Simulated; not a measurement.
**Be, bcc: geometry optimisation**

These are results of DFT, RPBE, plane waves (420 eV) with PAW, scalar-relativistic, not measurements. The PAW files were generated under PBE, with cores re-solved for the functional.

k-point mesh 17×17×17, Fermi-Dirac smearing 0.1 eV, no spin polarisation. Cell and atoms relax.

Starting structure:

```yaml
crystal:
  lattice:
    - [-1.2658080948, 1.2658080948, 1.2658080948]
    - [1.2658080948, -1.2658080948, 1.2658080948]
    - [1.2658080948, 1.2658080948, -1.2658080948]
  atoms:
    - { symbol: Be, position: [0.0, 0.0, 0.0] }
hamiltonian:
  xc: rpbe
  pseudopotentials:
    kind: paw
    paw:
      Be: "pseudopotentials/Be.paw"
basis:
  ecutwfc: 420
  fft_grid_basis: typed
kpoints:
  mp_grid: { grid: [17, 17, 17], shift: [0, 0, 0] }
magnetization:
  spin_polarized: false
scf:
  occupations: { method: fermi_dirac, width: 0.1 }
relax:
  max_steps: 60
  f_tol: 0.01
  cell: {}
output:
  write_density: true
  write_potential: true
  elf: true
  volumetric_format: npy
```

Question: What cell does the relaxation end in?

Answer: Im-3m with a = 2.524 Å; 8.04 Å³ per atom against 8.11 at the start (-1.0 %).

Question: How much energy does the relaxation gain?

Answer: 0.3 meV per atom.

Cost: the RPBE relaxation behind this took 1.6 s (wall time) on 2 threads (processor not recorded). The program was a development build.
